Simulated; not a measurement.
A plane-wave DFT run (scalar-relativistic PAW potentials unless the input names others): input and command.

```yaml
crystal:
  lattice:
    - [0.0, 2.0945, 2.0945]
    - [2.0945, 0.0, 2.0945]
    - [2.0945, 2.0945, 0.0]
  atoms:
    - { symbol: Li, position: [0.0, 0.0, 0.0] }
    - { symbol: F, position: [0.25, 0.25, 0.25] }
basis:
  ecutwfc: 500
kpoints:
  mp_grid: { grid: [10, 10, 10] }
hamiltonian:
  xc: r2scan
  dispersion: d3bj
scf:
  occupations: { method: gaussian, width: 0.02 }
  max_iter: 75
output:
  forces: true
  eigenvalues: true
  stress: true
total_charge: 6
```

```bash
dft run input.yaml --threads 1 --pin off --max-ram 2560MiB --backend cpu --events-out ev --progress --plain --runs-dir out
```

Abridged log:
```
Warning: the engine holds no damping parameters fitted to this dispersion correction and functional, so the run takes those fitted to r2scan beside the three-body term, which d3bj leaves out (hamiltonian.dispersion, under Limitations)
Basis set: ecut = 500 eV, 459 PW (Γ), exchange–correlation on 96×96×96 points (64 copies of the dense FFT grid, shifted against one another)
Bands: 6, of which v1, the nominal top of the filled ones, is band 2 counted from 1 (1 counted from 0)
Symmetry: 24 space group operations
k-points: 47 of 1000 (time reversal used)
SCF iter   1: F=—  HF=-895.531575 eV  |F-HF|=—  |Δ(HF+E_count)|=         —  Δρ=4.05e-1  dr2=1.79e1  dr2_τ=5.15e0  ethr=1.77e-3  ⟨swp⟩=5.0  Hψ=2877  notcnv=0
SCF iter   2: F=—  HF=-910.388437 eV  |F-HF|=—  |Δ(HF+E_count)|=    1.49e1  Δρ=6.84e-1  dr2=5.19e1  dr2_τ=3.34e0  ethr=1.77e-3  ⟨swp⟩=4.0  Hψ=1116  notcnv=0  recentre
SCF iter   3: F=—  HF=-906.491872 eV  |F-HF|=—  |Δ(HF+E_count)|=    3.90e0  Δρ=3.39e-1  dr2=1.26e1  dr2_τ=1.11e0  ethr=1.77e-3  ⟨swp⟩=5.9  Hψ=925  notcnv=0
SCF iter   4: F=—  HF=-914.866212 eV  |F-HF|=—  |Δ(HF+E_count)|=    8.37e0  Δρ=2.03e-1  dr2=4.90e0  dr2_τ=7.53e-2  ethr=1.77e-3  ⟨swp⟩=4.8  Hψ=795  notcnv=0
SCF iter   5: F=—  HF=-914.719875 eV  |F-HF|=—  |Δ(HF+E_count)|=   1.46e-1  Δρ=1.03e-1  dr2=1.26e0  dr2_τ=4.51e-2  ethr=1.77e-3  ⟨swp⟩=3.0  Hψ=987  notcnv=0
SCF iter   6: F=—  HF=-914.593365 eV  |F-HF|=—  |Δ(HF+E_count)|=   1.27e-1  Δρ=2.96e-2  dr2=1.02e-1  dr2_τ=2.26e-3  ethr=1.77e-3  ⟨swp⟩=2.0  Hψ=846  notcnv=0
SCF iter   7: F=—  HF=-914.615647 eV  |F-HF|=—  |Δ(HF+E_count)|=   2.23e-2  Δρ=5.20e-2  dr2=3.22e-1  dr2_τ=9.18e-3  ethr=1.77e-3  ⟨swp⟩=2.1  Hψ=853  notcnv=0  recentre
SCF iter   8: F=—  HF=-914.590418 eV  |F-HF|=—  |Δ(HF+E_count)|=   2.52e-2  Δρ=1.18e-2  dr2=1.65e-2  dr2_τ=3.90e-4  ethr=1.77e-3  ⟨swp⟩=2.1  Hψ=440  notcnv=0
SCF iter   9: F=—  HF=-914.589140 eV  |F-HF|=—  |Δ(HF+E_count)|=   1.28e-3  Δρ=3.31e-3  dr2=1.31e-3  dr2_τ=4.10e-5  ethr=4.13e-4  ⟨swp⟩=2.2  Hψ=338  notcnv=0
SCF iter  10: F=—  HF=-914.589039 eV  |F-HF|=—  |Δ(HF+E_count)|=   1.02e-4  Δρ=2.93e-5  dr2=8.04e-8  dr2_τ=1.93e-6  ethr=3.26e-5  ⟨swp⟩=2.5  Hψ=353  notcnv=0
SCF iter  11: F=—  HF=-914.589005 eV  |F-HF|=—  |Δ(HF+E_count)|=   3.34e-5  Δρ=2.03e-5  dr2=3.76e-8  dr2_τ=7.23e-9  ethr=2.01e-9  ⟨swp⟩=7.4  Hψ=2003  notcnv=0
SCF iter  12: F=—  HF=-914.589005 eV  |F-HF|=—  |Δ(HF+E_count)|=   4.50e-8  Δρ=6.89e-5  dr2=5.66e-7  dr2_τ=1.54e-8  ethr=9.40e-10  ⟨swp⟩=2.0  Hψ=376  notcnv=0  recentre
SCF iter  13: F=-914.589005 eV  HF=-914.589005 eV  |F-HF|=1.96e-8  |Δ(HF+E_count)|=   3.06e-8  Δρ=1.23e-5  dr2=1.80e-8  dr2_τ=4.89e-10  ethr=9.40e-10  ⟨swp⟩=2.0  Hψ=799  notcnv=0
SCF 1 converged in 13 iterations: F = -914.589005 eV  dr2 = 1.80e-8
SCF converged after 13 iterations
Free energy (F): -914.589005 eV
Harris-Foulkes:  -914.589005 eV  (|F-HF|=1.96e-8)
Internal energy: -914.589005 eV  (E = F + TS)
E sigma→0 (E₀):  -914.589005 eV
Fermi energy:    -41.244303 eV
  E_disp       = -0.150057  (pairwise vdW)
--- Forces (eV/Å), atoms counted from 1 ---
  atom   1  Li     0.00000000     0.00000000     0.00000000
  atom   2  F      0.00000000     0.00000000     0.00000000
--- Stress (GPa, compression-positive) ---
       52.414025       0.000000       0.000000
        0.000000      52.414025       0.000000
        0.000000       0.000000      52.414025
  P = ⅓ Tr σ = 52.4140 GPa (524.140 kbar)
```

Task: Find the fault.

Result: The fault is a net charge on a solid that should be neutral, 6 electrons a cell too few, offset by a uniform background, so that energy and pressure hang on that convention (total_charge: not typed → 6, the first being the value of the sound run). Setting it back cures it. The run converged all the same, with a total energy on another zero, pressure 52.41 GPa (with the neutralising background of the charged cell), largest force 0.000 eV/Å, gap on the mesh 0.88 eV, so convergence alone doesn't show that an input is right. A reference run from the same start on usual settings converged with pressure 3.54 GPa, largest force 0.000 eV/Å, gap on the mesh 9.09 eV.

It took 5.8 s on 1 thread of Arm Neoverse N1 (shared host), peak memory 0.36 GiB.